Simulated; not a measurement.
The structure comes from a relaxation in the same program, started in the wurtzite type, and has space group P6_3/mmc. Whether it is a known phase or the ground state wasn't checked. The relaxation left the symmetry of that type.

Input and log of a run on LuBi: DFT, PBE, all-electron LAPW, scalar-relativistic.

Command: `dft run input.yaml --threads 1 --pin off --max-ram 4096MiB --backend cpu --events-out ev --progress --plain --runs-dir out` The run took 2.7 min on 1 thread of Arm Neoverse V2 (shared host), peak memory 0.76 GiB.

```yaml
crystal:
  lattice:
    - [5.2973923499, 0.0, 0.0]
    - [-2.648696175, 4.5876763488, 0.0]
    - [0.0, 0.0, 6.1739646792]
  atoms:
    - { symbol: Lu, position: [0.3333333333, 0.6666666667, -0.0619989159] }
    - { symbol: Lu, position: [0.6666666667, 0.3333333333, 0.4380010841] }
    - { symbol: Bi, position: [0.3333333333, 0.6666666667, 0.4379989159] }
    - { symbol: Bi, position: [0.6666666667, 0.3333333333, 0.9379989159] }
kpoints:
  mp_grid: { grid: [9, 9, 5] }
  band_path:
    path:
      - [0.0, 0.0, 0.0]
      - [0.5, 0.0, 0.0]
      - [0.3333333333, 0.3333333333, 0.0]
      - [0.0, 0.0, 0.0]
      - [0.0, 0.0, 0.5]
      - [0.5, 0.0, 0.5]
      - [0.3333333333, 0.3333333333, 0.5]
      - [0.0, 0.0, 0.5]
      - [0.5, 0.0, 0.5]
    npoints: 14
scf:
  occupations: { method: fermi_dirac, width: 0.05 }
hamiltonian:
  xc: pbe
  pseudopotentials: { kind: all_electron, lapw: { basis_error: 0.001 } }
output:
  forces: true
  stress: true
  eigenvalues: true
  populations: true
  dos: { projected: true, de: 0.2, e_range: [-14, 8] }
```

The log:

```
Warning: the atoms were moved onto the symmetric positions of the space group found under crystal.symmetry.tolerance 1.0e-5 (fractional; no operation is sought that the atoms, as they stand in a round, miss by more than twice it, and no atom is moved by as much as it), and the run uses the moved positions. Before a round's move an operation carried an atom to 1.34e-5 Å from where it should land, the largest such distance. Atom 0 (counting from 0) moved farthest, by 6.69e-6 Å; the longest move in fractions of the cell, of whichever atom, is 0.10 of the tolerance, in 1 round. To run the atoms as typed, lower crystal.symmetry.tolerance until the operations that they miss are no longer found, or set crystal.symmetry.detect: false (a key that needs symmetry detection or time reversal refuses this as the deck is read). The positions used, in the order of the run's atom list: position: [0.3333333333333333, 0.6666666666666666, -0.062000000000000055]; position: [0.6666666666666666, 0.3333333333333333, 0.438]; position: [0.3333333333333333, 0.6666666666666666, 0.438]; position: [0.6666666666666666, 0.3333333333333333, 0.938]; The lattice was moved too: crystal.lattice keeps the space group found at crystal.symmetry.tolerance 1.0e-5 only nearly: the operation that it misses by the most changes a squared length by the fraction 2.18e-11. The run uses the lattice that is a stretch of the typed one, with no rotation, onto the one that keeps every operation to a double's rounding (on a very oblique basis the stretch itself rounds by more); the deck's lattice vector that moved farthest moved by 3.27e-11 Å. To run the lattice as typed, set crystal.symmetry.detect: false, as for the atoms. crystal.lattice made exact, in Å and degrees: [[5.297392349884559, 2.8867447861380885e-11, 0.0], [-2.6486961749672795, 4.587676348798938, 0.0], [0.0, 0.0, 6.1739646792]]. Pasted over the deck's crystal.lattice, beside positions in fractional coordinates, it runs the same cell (given as lengths and angles, that cell in the form's own orientation, a rigid turn of the misfit's size from the one run here, for which a checkpoint.post_process_only pass over this run's state can be refused: where this run relaxes nothing, give such a pass this deck's own crystal.lattice, as typed; behind a relaxation, as crystal.lattice, the state's own cell, identity.cell in its checkpoint.json), and a matrix so pasted ends this notice, except on a very skew basis of the lattice, where the rounding of the pasted numbers themselves can read as a misfit: the cell is then moved again, and that move is told again. The lattice as run is in this notice's lattice.as_run_ang field (Run.prep()["deck_notices"] in Python, the deck_notice line of an events file, deck_notices of dft run --dry-run=json, or deck_notices in record.json in the deck's checkpoint.write directory).
Lu: projections on atomic orbitals take those of the free atom 1s2 2s2 2p6 3s2 3p6 3d10 4s2 4p6 4d10 4f14 5s2 5p6 5d1 6s2, of charge +0.00 (hamiltonian.pseudopotentials.projection_atoms)
Bi: projections on atomic orbitals take those of the free atom 1s2 2s2 2p6 3s2 3p6 3d10 4s2 4p6 4d10 4f14 5s2 5p6 5d10 6s2 6p3, of charge +0.00 (hamiltonian.pseudopotentials.projection_atoms)
LAPW: plane waves up to 7.663 Å⁻¹, error target 1.0e-3 eV per atom; small_component_spin mean_spin; Lu in spheres of 1.553 Å, 35 of its electrons in bands, Dirac shells []; Bi in spheres of 1.506 Å, 37 of its electrons in bands, Dirac shells []
Engine: dft
Pseudopotentials: kind: all_electron
Pseudopotential: Lu, LAPW, valence charge 35, Koelling and Harmon's equation, gaussian nucleus
Pseudopotential: Bi, LAPW, valence charge 37, Koelling and Harmon's equation, gaussian nucleus
Functional definition: PBE
  parameter kappa = 0.804
  parameter beta = 0.06672455060314922
  exchange = pbe_x(kappa = kappa, mu = beta*pi^2/3)
  correlation = pbe_c(beta = beta)
Crystal: 4 atoms, lattice volume = 150.044 Å³
Basis set: ecut = 223.7033619336267 eV, 1143 PW (Γ), exchange–correlation at level 2
Bands: 87, of which v1, the nominal top of the filled ones, is band 72 counted from 1 (71 counted from 0)
Symmetry: 24 space group operations
Space group: P63/mmc (ITA 194), of the structure as read, at distance tolerance 5.3e-5 Å
k-points: 36 of 405
Non-local potential: Lu, projectors of the file, none
Non-local potential: Bi, projectors of the file, none
Initial density: superposition of atomic densities (chi_scale 0.1, normalization cell, long waves kept (reshape's long-wave potential 0.00 eV rms))
Initial wavefunctions: plane waves of lowest kinetic energy (no species holds an atomic orbital)
Functional: x = pbe(κ = 0.804, μ = 0.2195149727645171), c = pbe(β = 0.06672455060314922)
iter 1 solved again at ethr=1.45e-3 eV; its pass at ethr=1.00e-1 eV (dr2=2.09e0 eV) is discarded
SCF iter   1: F=—  HF=-1963900.668653 eV  |F-HF|=—  |Δ(HF+E_count)|=         —  Δρ=2.34e-2  dr2=2.09e0  ethr=1.45e-3  ⟨swp⟩=2.0  Hψ=19044  notcnv=0
preconditioner: auto → Resta (q_TF=auto, 2.710 Å⁻¹)  ε∞=3.4  [insulator: Δε(μ)=0.297 eV  Ē_g=16.885 eV  σ=0.050 eV  W_gap=0.73  n_scr=52 (ndim 8)  ℏωp=26.4 eV  f_vac=0.237  D(μ)=0.09/eV (n_scr^D=0)  ε∞_Penn≈3.4]
SCF iter   2: F=—  HF=-1963900.206596 eV  |F-HF|=—  |Δ(HF+E_count)|=   4.62e-1  Δρ=1.30e-2  dr2=6.43e-1  ethr=1.45e-3  ⟨swp⟩=2.0  Hψ=9864  notcnv=0
preconditioner: auto → none  [metal: Δε(μ)=0.109 eV  Ē_g=17.208 eV  σ=0.050 eV  W_gap=0.41  n_scr=52 (ndim 8)  ℏωp=26.4 eV  f_vac=0.252  D(μ)=0.28/eV (n_scr^D=0)]
iter 3 solved again at ethr=1.13e-5 eV; its pass at ethr=4.47e-4 eV (dr2=1.62e-2 eV) is discarded
SCF iter   3: F=—  HF=-1963900.194867 eV  |F-HF|=—  |Δ(HF+E_count)|=   1.17e-2  Δρ=2.98e-3  dr2=1.62e-2  ethr=1.13e-5  ⟨swp⟩=2.0  Hψ=15598  notcnv=0
SCF iter   4: F=—  HF=-1963900.082326 eV  |F-HF|=—  |Δ(HF+E_count)|=   1.13e-1  Δρ=1.78e-3  dr2=6.88e-3  ethr=1.12e-5  ⟨swp⟩=3.0  Hψ=9793  notcnv=0
SCF iter   5: F=—  HF=-1963900.083485 eV  |F-HF|=—  |Δ(HF+E_count)|=         —  Δρ=5.00e-4  dr2=5.21e-4  ethr=4.78e-6  ⟨swp⟩=3.0  Hψ=9616  notcnv=0
the basis was enlarged: its passes take 694.3 KiB over the memory plan, 1 of 1 planned eigensolver slots
SCF iter   6: F=—  HF=-1963900.083928 eV  |F-HF|=—  |Δ(HF+E_count)|=   4.43e-4  Δρ=8.56e-5  dr2=1.37e-5  ethr=3.62e-7  ⟨swp⟩=3.0  Hψ=9554  notcnv=0
SCF iter   7: F=—  HF=-1963900.083947 eV  |F-HF|=—  |Δ(HF+E_count)|=   1.89e-5  Δρ=1.01e-5  dr2=1.39e-7  ethr=9.53e-9  ⟨swp⟩=3.0  Hψ=9584  notcnv=0
SCF iter   8: F=-1963900.083947 eV  HF=-1963900.083947 eV  |F-HF|=3.70e-8  |Δ(HF+E_count)|=   2.48e-7  Δρ=2.51e-6  dr2=1.48e-8  ethr=9.65e-11  ⟨swp⟩=3.0  Hψ=9610  notcnv=0
SCF 1 converged in 8 iterations: F = -1963900.083947 eV  dr2 = 1.48e-8
NSCF: frozen V_eff on 113 k-points
SCF converged after 8 iterations
Free energy (F): -1963900.083947 eV
Harris-Foulkes:  -1963900.083947 eV  (|F-HF|=3.70e-8)
Internal energy: -1963900.080769 eV  (E = F + TS)
E sigma→0 (E₀):  -1963900.082358 eV
Entropy (-TS):   -0.003178 eV (-0.794 meV/atom)
Fermi energy:    11.835788 eV
--- Per-component energies (eV) ---
  E_band       = -9133.932518
  E_kinetic    = 2235084.709311
  E_xc         = -38030.928334
  E_electrostatic = -4160953.861746  (all electrons and nuclei)
  E_smearing   = -0.003178  (= −TS)
  E_closure    = 0.000000  (closes the sum)
  E_atoms      = -1963881.325090  (free atoms, spherical and without spin; not in F)
  Σ components = -1963900.083947   (vs F -1963900.083947, Δ=0.00e0)
  Basis errors (estimates in eV, not in F): energy 3.9e-4 per atom: plane waves 3.5e-4 (2.0e-4 summed), levels above the bands 9.7e-61, relativity 7.9e-8, radial functions 4.2e-5, core shells 4.5e-7; eigenvalues (radial functions only) 1.4e-6; not estimated: angular momenta, meshes, grids; target (lapw.basis_error) 1.0e-3; muffin-tin radii Lu 1.553 Å, Bi 1.506 Å
--- Forces (eV/Å), atoms counted from 1 ---
  atom   1  Lu    -0.00000000    -0.00000000     0.00000000
  atom   2  Lu     0.00000000     0.00000000     0.00000000
  atom   3  Bi     0.00000000     0.00000000     0.00000000
  atom   4  Bi    -0.00000000    -0.00000000     0.00000000
  max |Σ_I F_I| component: 2.20e-18 eV/Å
--- Stress (GPa, compression-positive) ---
        0.023509       0.000000       0.000000
        0.000000       0.023509       0.000000
        0.000000       0.000000       0.008687
  P = ⅓ Tr σ = 0.0186 GPa (0.186 kbar)
--- Band table (eV; the first three rows and the last of 36) ---
  k-point 0: bands = ["-176.1544", "-176.1544", "-176.1544", "-176.1544", "-176.1382", "-176.1382", "-176.1382", "-176.1382", "-176.1165", "-176.1165", "-140.6802", "-140.6802", "-135.7969", "-135.7969", "-135.7969", "-135.7969", "-135.7962", "-135.7962", "-135.7951", "-135.7951", "-135.7951", "-135.7951", "-135.7936", "-135.7936", "-135.7936", "-135.7936", "-78.9289", "-78.9289", "-78.9289", "-78.9289", "-78.9270", "-78.9270", "-45.4339", "-45.4331", "-16.1381", "-16.1381", "-16.1248", "-16.1248", "-16.0722", "-16.0396", "-10.3725", "-10.3717", "-10.3189", "-10.3189", "-10.3180", "-10.3180", "-10.3164", "-10.3164", "-10.2974", "-10.2974", "0.5058", "1.4822", "5.8196", "5.8221", "5.8258", "5.8340", "5.8361", "5.8361", "5.8372", "5.8372", "5.8409", "5.8498", "5.8498", "5.8533", "5.8533", "5.8606", "8.8703", "9.5621", "9.5621", "10.1623", "10.1623", "12.4504", "12.6590", "12.6590", "12.6663", "12.9132", "13.8742", "14.3174", "14.3174", "15.5588", "15.5588", "15.8277", "16.1480", "16.1480", "18.2819", "18.2819", "18.3726"]
  k-point 1: bands = ["-176.1544", "-176.1544", "-176.1544", "-176.1544", "-176.1382", "-176.1382", "-176.1382", "-176.1382", "-176.1165", "-176.1165", "-140.6802", "-140.6802", "-135.7969", "-135.7969", "-135.7969", "-135.7969", "-135.7962", "-135.7962", "-135.7951", "-135.7951", "-135.7951", "-135.7951", "-135.7936", "-135.7936", "-135.7936", "-135.7936", "-78.9289", "-78.9289", "-78.9289", "-78.9289", "-78.9270", "-78.9270", "-45.4338", "-45.4331", "-16.1369", "-16.1369", "-16.1262", "-16.1262", "-16.0729", "-16.0466", "-10.3646", "-10.3638", "-10.3190", "-10.3190", "-10.3189", "-10.3189", "-10.3134", "-10.3134", "-10.2987", "-10.2987", "0.6257", "1.4333", "5.8198", "5.8219", "5.8263", "5.8324", "5.8357", "5.8357", "5.8367", "5.8367", "5.8447", "5.8519", "5.8519", "5.8548", "5.8548", "5.8663", "8.6356", "9.5591", "9.5591", "10.0109", "10.0109", "10.7919", "12.9082", "12.9744", "12.9744", "13.4382", "14.4337", "14.4337", "15.4139", "15.4139", "15.6951", "15.8115", "16.0750", "16.0750", "18.2454", "18.2454", "18.5509"]
  k-point 2: bands = ["-176.1544", "-176.1544", "-176.1544", "-176.1544", "-176.1382", "-176.1382", "-176.1382", "-176.1382", "-176.1165", "-176.1165", "-140.6802", "-140.6802", "-135.7969", "-135.7969", "-135.7969", "-135.7969", "-135.7962", "-135.7962", "-135.7951", "-135.7951", "-135.7951", "-135.7951", "-135.7936", "-135.7936", "-135.7936", "-135.7936", "-78.9289", "-78.9289", "-78.9289", "-78.9289", "-78.9270", "-78.9270", "-45.4336", "-45.4333", "-16.1338", "-16.1338", "-16.1297", "-16.1297", "-16.0710", "-16.0610", "-10.3517", "-10.3513", "-10.3193", "-10.3193", "-10.3192", "-10.3192", "-10.3079", "-10.3079", "-10.3024", "-10.3024", "0.9263", "1.2463", "5.8205", "5.8213", "5.8278", "5.8300", "5.8354", "5.8354", "5.8358", "5.8358", "5.8554", "5.8554", "5.8562", "5.8566", "5.8566", "5.8685", "8.5755", "9.2914", "9.5987", "9.5987", "9.7554", "9.7554", "13.2649", "13.6699", "13.6699", "13.6829", "14.3343", "14.3343", "15.3957", "15.3957", "15.7927", "15.7927", "16.4808", "17.6015", "18.2858", "18.2858", "18.5736"]
  k-point 35: bands = ["-176.1544", "-176.1544", "-176.1544", "-176.1544", "-176.1382", "-176.1382", "-176.1382", "-176.1382", "-176.1165", "-176.1165", "-140.6802", "-140.6802", "-135.7969", "-135.7969", "-135.7969", "-135.7969", "-135.7962", "-135.7962", "-135.7951", "-135.7951", "-135.7951", "-135.7951", "-135.7936", "-135.7936", "-135.7936", "-135.7936", "-78.9289", "-78.9289", "-78.9289", "-78.9289", "-78.9270", "-78.9270", "-45.4334", "-45.4334", "-16.1356", "-16.1356", "-16.1327", "-16.1270", "-16.0642", "-16.0642", "-10.3443", "-10.3443", "-10.3334", "-10.3334", "-10.3303", "-10.3281", "-10.3102", "-10.3048", "-10.3048", "-10.3023", "1.3882", "1.3882", "5.8042", "5.8042", "5.8198", "5.8198", "5.8338", "5.8338", "5.8348", "5.8384", "5.8515", "5.8538", "5.8587", "5.8587", "5.8705", "5.8705", "7.7392", "7.7392", "9.2780", "9.7819", "10.4387", "10.4387", "12.7673", "13.1231", "13.9197", "14.1538", "14.1538", "14.3646", "14.3646", "14.7214", "16.3353", "16.3353", "17.3662", "17.3662", "18.4088", "18.4088", "18.7793"]
--- Löwdin populations: 4 sites ---
  site symbol       q [e]
     0     Lu     70.4219
     1     Lu     70.4219
     2     Bi     83.5189
     3     Bi     83.5189
  spilling = 0.000384 (of n_electrons = 308.000000)
```
